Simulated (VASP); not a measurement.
# KCl in VASP: relaxing the cell with several functionals

Cell and atoms of KCl built on the rocksalt prototype are relaxed with PBE, PBEsol and LDA. The results are then set beside those of the unnamed code from the same starts.

The runs shown are made with VASP 6.6.1. PAW datasets, plane waves, zero pressure. Calculated at 0 K for a non-magnetic cell.

**Experimental background.**

From a printed reference work, data compilation, for a bulk crystal of KCl at 298.15 K: lattice constant a 6.29294 Å.

How close the calculation comes is told below.

## 1. Starting point

Space group Fm-3m (No. 225), cubic; a = 6.076 Å in the conventional setting, 28.04 Å³ an atom. Near K stand 6 Cl at 3.04 Å; near Cl stand 6 K at 3.04 Å.

As a file:

```
CELL_PARAMETERS angstrom
0.00000 3.03816 3.03816
3.03816 0.00000 3.03816
3.03816 3.03816 0.00000
ATOMIC_POSITIONS crystal
K 0.00000 0.00000 0.00000
Cl 0.50000 0.50000 0.50000
```

## 2. Relaxation with PBE

INCAR

```
ENCUT = 600.000000
SIGMA = 0.020000
EDIFF = 1.00e-07
EDIFFG = -5.00e-03
GGA = PE
PREC = Accurate
IBRION = 2
ISIF = 3
ISMEAR = -1
NBANDS = 15
NELM = 120
NSW = 40
LASPH = .TRUE.
LCHARG = .FALSE.
LWAVE = .FALSE.
LREAL = .FALSE.
```

KPOINTS

```
KPOINTS created by Atomic Simulation Environment
0
Gamma
6 6 6
0 0 0
```

POSCAR

```
K  Cl
 1.0000000000000000
     0.0000000000000000    3.0381580000000001    3.0381580000000001
     3.0381580000000001    0.0000000000000000    3.0381580000000001
     3.0381580000000001    3.0381580000000001    0.0000000000000000
 K   Cl
   1   1
Cartesian
  0.0000000000000000  0.0000000000000000  0.0000000000000000
  3.0381580000000001  3.0381580000000001  3.0381580000000001
```

The run uses the recommended PBE PAW datasets (16 valence electrons a neutral cell).

Started as:

```console
$ mpirun -np 1 vasp_std
```

The first run moved the cell so far that it was started again from its end, on a fresh basis. The second run's POSCAR:

```
K  Cl
 1.0000000000000000
     0.0000000000000000    3.1914731121207307    3.1914731121207307
     3.1914731121207303    0.0000000000000000    3.1914731121207307
     3.1914731121207303    3.1914731121207307    0.0000000000000000
 K   Cl
   1   1
Cartesian
  0.0000000000000000  0.0000000000000000  0.0000000000000000
  3.1914731121207311  3.1914731121207307  3.1914731121207307
```

The files below are the second run's.

Standard output, without the iteration lines:

```text
POSCAR found type information on POSCAR K Cl
 POSCAR found :  2 types and       2 ions
 LDA part: xc-table for (Slater+PW92), standard interpolation
 POSCAR, INCAR and KPOINTS ok, starting setup
 FFT: planning ... GRIDC
 FFT: planning ... GRID_SOFT
 FFT: planning ... GRID
 WAVECAR not read
 WARNING: random wavefunctions but no delay for mixing, default for NELMDL
 entering main loop
 curvature:   0.00 expect dE= 0.000E+00 dE for cont linesearch  0.000E+00
 search vector abs. value=  0.192E-04
 bond charge predicted
 reached required accuracy - stopping structural energy minimisation
```

OSZICAR:

```text
N       E                     dE             d eps       ncg     rms          rms(c)
DAV:   1     0.111774479075E+03    0.11177E+03   -0.75653E+03   480   0.105E+03
DAV:   2    -0.242439805039E+00   -0.11202E+03   -0.10187E+03   635   0.248E+02
DAV:   3    -0.686310024814E+01   -0.66207E+01   -0.65899E+01   634   0.540E+01
DAV:   4    -0.711317153863E+01   -0.25007E+00   -0.25002E+00   773   0.912E+00
DAV:   5    -0.711517232860E+01   -0.20008E-02   -0.20007E-02   648   0.897E-01    0.314E+00
DAV:   6    -0.681344780695E+01    0.30172E+00   -0.43596E-01   585   0.326E+00    0.255E+00
DAV:   7    -0.679714569923E+01    0.16302E-01   -0.10448E-01   641   0.181E+00    0.149E+00
DAV:   8    -0.680982464104E+01   -0.12679E-01   -0.17960E-02   613   0.974E-01    0.171E-01
DAV:   9    -0.681071819107E+01   -0.89355E-03   -0.10529E-03   634   0.208E-01    0.992E-02
DAV:  10    -0.681130319298E+01   -0.58500E-03   -0.60775E-04   508   0.158E-01    0.201E-02
DAV:  11    -0.681130837566E+01   -0.51827E-05   -0.26316E-05   671   0.289E-02    0.997E-03
DAV:  12    -0.681131045973E+01   -0.20841E-05   -0.29638E-06   536   0.123E-02    0.353E-03
DAV:  13    -0.681131102290E+01   -0.56318E-06   -0.70712E-07   536   0.478E-03    0.657E-04
DAV:  14    -0.681131110123E+01   -0.78324E-07   -0.11571E-07   556   0.218E-03
   1 F= -.68113111E+01 E0= -.68113111E+01  d E =-.681131E+01
       N       E                     dE             d eps       ncg     rms          rms(c)
DAV:   1    -0.681147242293E+01   -0.16140E-03   -0.30512E-03   676   0.462E-01    0.804E-02
DAV:   2    -0.681135378339E+01    0.11864E-03   -0.27877E-04   605   0.127E-01    0.292E-02
DAV:   3    -0.681132856588E+01    0.25218E-04   -0.73991E-05   851   0.611E-02    0.219E-02
DAV:   4    -0.681132712682E+01    0.14391E-05   -0.28360E-06   915   0.853E-03    0.109E-02
DAV:   5    -0.681132552610E+01    0.16007E-05   -0.24099E-06   845   0.704E-03    0.183E-03
DAV:   6    -0.681132553434E+01   -0.82391E-08   -0.57605E-08   430   0.229E-03
   2 F= -.68113255E+01 E0= -.68113255E+01  d E =-.144331E-04
```

OUTCAR, selected sections:

```text
k-points           NKPTS =     16   k-points in BZ     NKDIM =     16   number of bands    NBANDS=     15

   NELECT =      16.0000    total number of electrons

   dimension x,y,z NGX =    36 NGY =   36 NGZ =   36
   dimension x,y,z NGXF=    72 NGYF=   72 NGZF=   72

  energy-cutoff  :      600.00
  volume of cell :       65.09
      direct lattice vectors                 reciprocal lattice vectors
     0.000000000  3.192725588  3.192725588    -0.156606005  0.156606005  0.156606005
     3.192725588 -0.000000000  3.192725588     0.156606005 -0.156606005  0.156606005
     3.192725588  3.192725588 -0.000000000     0.156606005  0.156606005 -0.156606005

 k-points in reciprocal lattice and weights: KPOINTS created by Atomic Simulation Env
   0.00000000  0.00000000  0.00000000       0.005
   0.16666667  0.00000000  0.00000000       0.037
   0.33333333  0.00000000  0.00000000       0.037
   0.50000000  0.00000000  0.00000000       0.019
   0.16666667  0.16666667  0.00000000       0.028
   0.33333333  0.16666667 -0.00000000       0.111
   0.50000000  0.16666667 -0.00000000       0.111
  -0.33333333  0.16666667 -0.00000000       0.111
[... 8 more k-points ...]

 E-fermi :  -1.5339

 k-point     1 :       0.0000    0.0000    0.0000
  band No.  band energies     occupation
      1     -29.3172      2.00000
      2     -14.0803      2.00000
      3     -12.7774      2.00000
      4     -12.7774      2.00000
      5     -12.7774      2.00000
      6      -2.0105      2.00000
      7      -2.0105      2.00000
      8      -2.0105      2.00000
      9       3.0294      0.00000
     10       6.3419      0.00000
     11       6.3419      0.00000
     12       6.3419      0.00000
     13       7.1949      0.00000
     14       7.1949      0.00000
     15      10.8136      0.00000

 k-point     2 :       0.1667    0.0000    0.0000
  band No.  band energies     occupation
      1     -29.3151      2.00000
      2     -14.1277      2.00000
      3     -12.7795      2.00000
      4     -12.7795      2.00000
      5     -12.7182      2.00000
      6      -2.3019      2.00000
      7      -2.0870      2.00000
      8      -2.0870      2.00000
      9       3.6397      0.00000
     10       6.1625      0.00000
     11       6.6709      0.00000
     12       6.6709      0.00000
     13       7.5405      0.00000
     14       7.5405      0.00000
     15      11.6632      0.00000

 k-point     3 :       0.3333    0.0000    0.0000
  band No.  band energies     occupation
      1     -29.3109      2.00000
      2     -14.2125      2.00000
      3     -12.7837      2.00000
      4     -12.7837      2.00000
      5     -12.6095      2.00000
      6      -2.7828      2.00000
      7      -2.2325      2.00000
      8      -2.2325      2.00000
      9       4.8618      0.00000
     10       6.1611      0.00000
     11       7.5611      0.00000
     12       7.5611      0.00000
     13       8.4181      0.00000
     14       8.4181      0.00000
     15      10.5512      0.00000

 k-point     4 :       0.5000    0.0000    0.0000
  band No.  band energies     occupation
      1     -29.3088      2.00000
      2     -14.2509      2.00000
      3     -12.7858      2.00000
      4     -12.7858      2.00000
      5     -12.5587      2.00000
      6      -2.9904      2.00000
      7      -2.3018      2.00000
      8      -2.3018      2.00000
      9       5.4520      0.00000
     10       6.4143      0.00000
     11       8.3704      0.00000
     12       8.3704      0.00000
     13       9.2401      0.00000
     14       9.2401      0.00000
     15       9.8149      0.00000

[... the tables of k-points 5 to 16 left out ...]

  Total        0.0073858      0.0073858      0.0073858      0.0000000     -0.0000000     -0.0000000
  in kB        0.1817995      0.1817995      0.1817995      0.0000000     -0.0000000     -0.0000000
  external PRESSURE =       0.1817995 kB  Pullay stress =       0.0000000 kB

 POSITION                                       TOTAL-FORCE (eV/Angst)
 -----------------------------------------------------------------------------------
      0.00000      3.19273      3.19273        -0.000000     -0.000000      0.000000
      3.19273      3.19273      3.19273         0.000000      0.000000     -0.000000
 -----------------------------------------------------------------------------------
    total drift:                               -0.000000     -0.000000      0.000000

  FREE ENERGIE OF THE ION-ELECTRON SYSTEM (eV)
  ---------------------------------------------------
  free  energy   TOTEN  =        -6.8113255343 eV

  energy  without entropy=       -6.8113255343  energy(sigma->0) =       -6.81132553
```

CONTCAR

```
K  Cl
   1.00000000000000
     0.0000000000000000    3.1927255879034826    3.1927255879034826
     3.1927255879034822   -0.0000000000000000    3.1927255879034826
     3.1927255879034822    3.1927255879034826   -0.0000000000000000
  K               Cl
     1     1
Direct
     1.0000000000000000    0.0000000000000000    0.0000000000000000
     0.5000000000000000    0.5000000000000000    0.5000000000000000

  0.00000000E+00  0.00000000E+00  0.00000000E+00
  0.00000000E+00  0.00000000E+00  0.00000000E+00
```

Hardware: 1 MPI rank of Intel Xeon Platinum 8488C, shared host.

The steps:

```tsv
step	energy change (meV/atom)	largest force (eV/Å)	pressure (GPa)	volume (Å³/atom)
1	0.0	0.0000	0.04	32.507
2	0.0	0.0000	0.02	32.545
```

```
                       before   after    change
                a (Å)   6.076   6.385   +5.09 %
     volume (Å³/atom)  28.043  32.545  +16.05 %
shortest distance (Å)   3.038   3.193   +5.09 %
          space group   Fm-3m   Fm-3m      same
```

## 3. Relaxation with PBEsol

This run has another start. The cell comes from an earlier relaxation with PBE in another program.

Changes to INCAR since step 2:

```diff
@@ -4,3 +4,3 @@
 EDIFFG = -5.00e-03
-GGA = PE
+GGA = PS
 PREC = Accurate
```

KPOINTS is that of step 2.

POSCAR

```
K  Cl
 1.0000000000000000
    -0.0000000000000000    3.1891679892388356    3.1891679892388356
     3.1891679892388356   -0.0000000000000000    3.1891679892388356
     3.1891679892388356    3.1891679892388356   -0.0000000000000000
 K   Cl
   1   1
Cartesian
 -0.0000000000000000 -0.0000000000000000  0.0000000000000000
  3.1891679892388356  3.1891679892388356  3.1891679892388356
```

Started as:

```console
$ mpirun -np 1 vasp_std
```

The first run moved the cell so far that it was started again from its end, on a fresh basis. The second run's POSCAR:

```
K  Cl
 1.0000000000000000
     0.0000000000000000    3.1262547892756056    3.1262547892756056
     3.1262547892756061   -0.0000000000000000    3.1262547892756056
     3.1262547892756061    3.1262547892756056    0.0000000000000000
 K   Cl
   1   1
Cartesian
  3.1262547892756061  3.1262547892756056  0.0000000000000009
  3.1262547892756065  3.1262547892756056  3.1262547892756061
```

The files below are the second run's.

Printed to the terminal (iteration lines stand in OSZICAR):

```text
POSCAR found type information on POSCAR K Cl
 POSCAR found :  2 types and       2 ions
 -----------------------------------------------------------------------------
|                                                                             |
|                                                                             |
|     You enforced a specific xc type in the INCAR file but a different       |
|     I HOPE YOU KNOW WHAT YOU ARE DOING!                                     |
|                                                                             |
 -----------------------------------------------------------------------------

 LDA part: xc-table for (Slater+PW92), standard interpolation
 POSCAR, INCAR and KPOINTS ok, starting setup
 FFT: planning ... GRIDC
 FFT: planning ... GRID_SOFT
 FFT: planning ... GRID
 WAVECAR not read
 WARNING: random wavefunctions but no delay for mixing, default for NELMDL
 entering main loop
 curvature:   0.00 expect dE= 0.000E+00 dE for cont linesearch  0.000E+00
 search vector abs. value=  0.427E-07
 reached required accuracy - stopping structural energy minimisation
```

OSZICAR:

```text
N       E                     dE             d eps       ncg     rms          rms(c)
DAV:   1     0.109264355452E+03    0.10926E+03   -0.77975E+03   480   0.108E+03
DAV:   2    -0.588070747707E+00   -0.10985E+03   -0.10044E+03   607   0.248E+02
DAV:   3    -0.702479056637E+01   -0.64367E+01   -0.63998E+01   655   0.530E+01
DAV:   4    -0.726679388974E+01   -0.24200E+00   -0.24194E+00   738   0.933E+00
DAV:   5    -0.726847814299E+01   -0.16843E-02   -0.16842E-02   662   0.876E-01    0.330E+00
DAV:   6    -0.702595630814E+01    0.24252E+00   -0.34346E-01   613   0.317E+00    0.271E+00
DAV:   7    -0.701260453874E+01    0.13352E-01   -0.80499E-02   641   0.170E+00    0.155E+00
DAV:   8    -0.702232202333E+01   -0.97175E-02   -0.14754E-02   642   0.906E-01    0.196E-01
DAV:   9    -0.702279522690E+01   -0.47320E-03   -0.75926E-04   606   0.172E-01    0.908E-02
DAV:  10    -0.702333204922E+01   -0.53682E-03   -0.55137E-04   515   0.146E-01    0.247E-02
DAV:  11    -0.702333856745E+01   -0.65182E-05   -0.26753E-05   634   0.303E-02    0.178E-02
DAV:  12    -0.702334056984E+01   -0.20024E-05   -0.79431E-06   550   0.158E-02    0.511E-03
DAV:  13    -0.702334074440E+01   -0.17456E-06   -0.76394E-07   536   0.571E-03    0.504E-04
DAV:  14    -0.702334073995E+01    0.44452E-08   -0.45233E-08   556   0.139E-03
   1 F= -.70233407E+01 E0= -.70233407E+01  d E =-.702334E+01
```

Parts of OUTCAR:

```text
k-points           NKPTS =     16   k-points in BZ     NKDIM =     16   number of bands    NBANDS=     15

   NELECT =      16.0000    total number of electrons

   dimension x,y,z NGX =    36 NGY =   36 NGZ =   36
   dimension x,y,z NGXF=    72 NGYF=   72 NGZF=   72

  energy-cutoff  :      600.00
  volume of cell :       61.11
      direct lattice vectors                 reciprocal lattice vectors
     0.000000000  3.126254789  3.126254789    -0.159935781  0.159935781  0.159935781
     3.126254789  0.000000000  3.126254789     0.159935781 -0.159935781  0.159935781
     3.126254789  3.126254789  0.000000000     0.159935781  0.159935781 -0.159935781

 k-points in reciprocal lattice and weights: KPOINTS created by Atomic Simulation Env
   0.00000000  0.00000000  0.00000000       0.005
   0.16666667  0.00000000  0.00000000       0.037
   0.33333333 -0.00000000 -0.00000000       0.037
   0.50000000  0.00000000  0.00000000       0.019
   0.16666667  0.16666667  0.00000000       0.028
   0.33333333  0.16666667 -0.00000000       0.111
   0.50000000  0.16666667  0.00000000       0.111
  -0.33333333  0.16666667  0.00000000       0.111
[... 8 more k-points ...]

 E-fermi :  -1.3315

 k-point     1 :       0.0000    0.0000    0.0000
  band No.  band energies     occupation
      1     -28.8264      2.00000
      2     -13.9425      2.00000
      3     -12.3538      2.00000
      4     -12.3538      2.00000
      5     -12.3538      2.00000
      6      -1.8289      2.00000
      7      -1.8289      2.00000
      8      -1.8289      2.00000
      9       3.2557      0.00000
     10       6.4725      0.00000
     11       6.4725      0.00000
     12       6.4725      0.00000
     13       7.3702      0.00000
     14       7.3702      0.00000
     15      10.9837      0.00000

 k-point     2 :       0.1667    0.0000    0.0000
  band No.  band energies     occupation
      1     -28.8234      2.00000
      2     -13.9950      2.00000
      3     -12.3563      2.00000
      4     -12.3563      2.00000
      5     -12.2869      2.00000
      6      -2.1656      2.00000
      7      -1.9215      2.00000
      8      -1.9215      2.00000
      9       3.9102      0.00000
     10       6.2867      0.00000
     11       6.8269      0.00000
     12       6.8269      0.00000
     13       7.7581      0.00000
     14       7.7581      0.00000
     15      11.9666      0.00000

 k-point     3 :       0.3333   -0.0000   -0.0000
  band No.  band energies     occupation
      1     -28.8172      2.00000
      2     -14.0896      2.00000
      3     -12.3614      2.00000
      4     -12.3614      2.00000
      5     -12.1628      2.00000
      6      -2.7143      2.00000
      7      -2.0961      2.00000
      8      -2.0961      2.00000
      9       5.1401      0.00000
     10       6.3656      0.00000
     11       7.7913      0.00000
     12       7.7913      0.00000
     13       8.7363      0.00000
     14       8.7363      0.00000
     15      11.0870      0.00000

 k-point     4 :       0.5000    0.0000    0.0000
  band No.  band energies     occupation
      1     -28.8141      2.00000
      2     -14.1328      2.00000
      3     -12.3639      2.00000
      4     -12.3639      2.00000
      5     -12.1044      2.00000
      6      -2.9496      2.00000
      7      -2.1787      2.00000
      8      -2.1787      2.00000
      9       5.6501      0.00000
     10       6.7323      0.00000
     11       8.7123      0.00000
     12       8.7123      0.00000
     13       9.5417      0.00000
     14       9.5417      0.00000
     15      10.2842      0.00000

[... the tables of k-points 5 to 16 left out ...]

  Total        0.0007676      0.0007676      0.0007676      0.0000000     -0.0000000     -0.0000000
  in kB        0.0201256      0.0201256      0.0201256      0.0000000     -0.0000000     -0.0000000
  external PRESSURE =       0.0201256 kB  Pullay stress =       0.0000000 kB

 POSITION                                       TOTAL-FORCE (eV/Angst)
 -----------------------------------------------------------------------------------
      0.00000      0.00000      0.00000         0.000000      0.000000      0.000000
      3.12625      3.12625      3.12625        -0.000000     -0.000000     -0.000000
 -----------------------------------------------------------------------------------
    total drift:                                0.000000      0.000000      0.000000

  FREE ENERGIE OF THE ION-ELECTRON SYSTEM (eV)
  ---------------------------------------------------
  free  energy   TOTEN  =        -7.0233407400 eV

  energy  without entropy=       -7.0233407400  energy(sigma->0) =       -7.02334074
```

CONTCAR

```
K  Cl
   1.00000000000000
     0.0000000000000000    3.1262547892756056    3.1262547892756056
     3.1262547892756061    0.0000000000000000    3.1262547892756056
     3.1262547892756061    3.1262547892756056    0.0000000000000000
  K               Cl
     1     1
Direct
     0.0000000000000000    0.0000000000000000    0.0000000000000000
     0.5000000000000000    0.5000000000000000    0.5000000000000000

  0.00000000E+00  0.00000000E+00  0.00000000E+00
  0.00000000E+00  0.00000000E+00  0.00000000E+00
```

Hardware: 1 MPI rank of Intel Xeon Platinum 8488C, shared host.

|  | before | after | change |
| --- | --- | --- | --- |
| a (Å) | 6.378 | 6.253 | -1.97 % |
| volume (Å³/atom) | 32.436 | 30.554 | -5.80 % |
| shortest distance (Å) | 3.189 | 3.126 | -1.97 % |
| space group | Fm-3m | Fm-3m | same |

(Part 1 of 2 ends here.)

Wall time of the runs with 2 atoms in the input: LDA relaxation, 16 s; PBEsol relaxation, 21 s; PBE relaxation, 34 s. They ran on one MPI rank of Intel Xeon Platinum 8488C. The times give a sense of scale, and aren't a controlled comparison. The machines were shared with other jobs, which can slow a run.
